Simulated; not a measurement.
**TlBr: modes and screening against the lattice constant**

Method: DFT PBE, scalar-relativistic, plane waves, PAW. Plane waves to 420 eV; Γ-centred k mesh 8×8×8; fixed occupations. No spin polarisation. Phonons by linear response, acoustic sum rule imposed.

The cell is fixed (symmetry leaves no force on the atoms) and stands under 0.0 GPa:
```
CELL_PARAMETERS angstrom
0.00000 3.38790 3.38790
3.38790 0.00000 3.38790
3.38790 3.38790 0.00000
ATOMIC_POSITIONS crystal
Tl 0.00000 0.00000 0.00000
Br 0.50000 0.50000 0.50000
```

The cell is the ideal cubic rocksalt prototype; this isn't the usual structure of the compound. Spin–orbit coupling is left out, which matters for heavy elements.

Q: How do the optical zone-centre modes (counted from the lowest optical one, degenerate ones once; i marks imaginary ones; without the LO field) and the screening change over a = 6.656 and 6.776 Å?

A:
```
               a (Å)  6.656  6.776
      pressure (GPa)    1.0    0.0
gap on the mesh (eV)   2.13   2.31
                  ε∞   4.92   4.62
                  ε0   17.7   23.1
       mode 1 (cm⁻¹)     57     45
```

Cost: 2 runs of about 3.8 core-minutes in all, on Arm Neoverse N1 (shared hosts).